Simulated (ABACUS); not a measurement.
Something may be wrong with this ABACUS 3.10.1 calculation of CoP.

The input INPUT:

```
INPUT_PARAMETERS
suffix              CoP
calculation         scf
basis_type          pw
pseudo_dir          ./
symmetry            1
dft_functional      pbe
ecutwfc             40
pseudo_rcut         10
nspin               2
nbands              16
ks_solver           dav
smearing_method     fd
smearing_sigma      0.00367493
scf_thr             1e-08
scf_nmax            60
mixing_type         plain
mixing_beta         1.5
cal_force           1
cal_stress          1
ecutrho             320
mixing_gg0          0
```

The input STRU:

```
ATOMIC_SPECIES
Co 58.9332 co_pbe_v1.2.uspp.F.UPF
P 30.9738 p_pbe_v1.5.uspp.F.UPF

LATTICE_CONSTANT
1.8897261246

LATTICE_VECTORS
2.7391100000 0.0000000000 0.0000000000
0.0000000000 2.7391100000 0.0000000000
0.0000000000 0.0000000000 2.9604200000

ATOMIC_POSITIONS
Direct

Co
0.0
1
0.0000000000 0.0000000000 0.0000000000 1 1 1 mag 2

P
0.0
1
0.5000000000 0.5000000000 0.5000000000 1 1 1 mag 0
```

Contents of KPT:

```
K_POINTS
0
Gamma
7 7 6 0 0 0
```

Potentials or basis: GBRV ultrasoft 1.5 PBE, plane waves.

Command:

```console
$ OMP_NUM_THREADS=4 abacus > log
```

running log:

```text
ABACUS v3.10.1

               Atomic-orbital Based Ab-initio Computation at UStc

 ------------------------------------------------------------------------------------

 READING GENERAL INFORMATION
                           global_out_dir = OUT.CoP/
                           global_in_card = INPUT
                               pseudo_dir = ./
[... 131 lines left out ...]
                                  min |g| = 0

 !!!!!!!!!!!!!!!!!!!!!!!!!!!!!!!!!!!!!!!!!!!!!!!!!!!!!!!!!
                         NOTICE
 !!!!!!!!!!!!!!!!!!!!!!!!!!!!!!!!!!!!!!!!!!!!!!!!!!!!!!!!!

 You'd better set mixing_beta to [0.0, 1.0]!
 CHECK IN FILE : OUT.CoP/warning.log

 !!!!!!!!!!!!!!!!!!!!!!!!!!!!!!!!!!!!!!!!!!!!!!!!!!!!!!!!!
                         NOTICE
 !!!!!!!!!!!!!!!!!!!!!!!!!!!!!!!!!!!!!!!!!!!!!!!!!!!!!!!!!
 Check in file : OUT.CoP/warning.log
```

On the terminal:

```text
ABACUS v3.10.1
[... 21 lines left out ...]
                         NOTICE
 !!!!!!!!!!!!!!!!!!!!!!!!!!!!!!!!!!!!!!!!!!!!!!!!!!!!!!!!!
```

Problem. How did it end, and where is the flaw?

Solution. The program refused the input. The input holds a flaw that was put in on purpose: mixing far too strong (mixing_type = plain; mixing_beta = 1.5; mixing_gg0 = 0).

Cost: the PBE single point behind this (2 atoms in its input) lasted 0.25 s of wall time on 4 threads of Intel Xeon 6975P-C (Granite Rapids). The host was shared with other jobs.
